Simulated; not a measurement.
All-electron LAPW under r²SCAN, scalar-relativistic, energies extrapolated to zero smearing. Slabs are 1×1 cells cut from bulk crystals relaxed on PAW files, with atoms then relaxed, 16 to 20 Å of vacuum, a dipole correction, k spacings of 0.16 to 0.26 Å⁻¹ and smearing of 0.02 to 0.1 eV, without spin–orbit coupling or spin polarisation. The bulk type named needn't be the stable one, and no reconstruction is allowed.

```tsv
slab	area (Å²)	γ (J/m²)	Φ (eV)	Δd12 (%)
bcc W (111), 5 layers	17.39	3.76	3.95	?
fcc Al (110), 5 layers	11.27	1.07	3.94	?
fcc Au (100), 5 layers	8.50	1.04	5.06	-1.6
fcc Ag (100), 5 layers	8.42	1.00	4.18	-2.2
hcp Hf (10-10), 6 layers	16.15	2.05	3.86	-5.9
fcc Al (100), 5 layers	7.97	1.06	4.38	2.6
```

**Question.** Give the missing entry: row "fcc Al (110), 5 layers", column "Δd12 (%)".

**Answer.** -6.9.

**Question.** What belongs in the row "bcc W (111), 5 layers", column "Δd12 (%)"?

**Answer.** -22.2.

Time and hardware: 18 timed runs behind this (inputs of 2 to 6 atoms) took 2.8 s to 8.3 min of wall time each (median 65 s), on 2 threads of various AMD EPYC, Arm Neoverse and Intel Xeon processors. The hosts were shared, so the times are rough. The program was a development build.
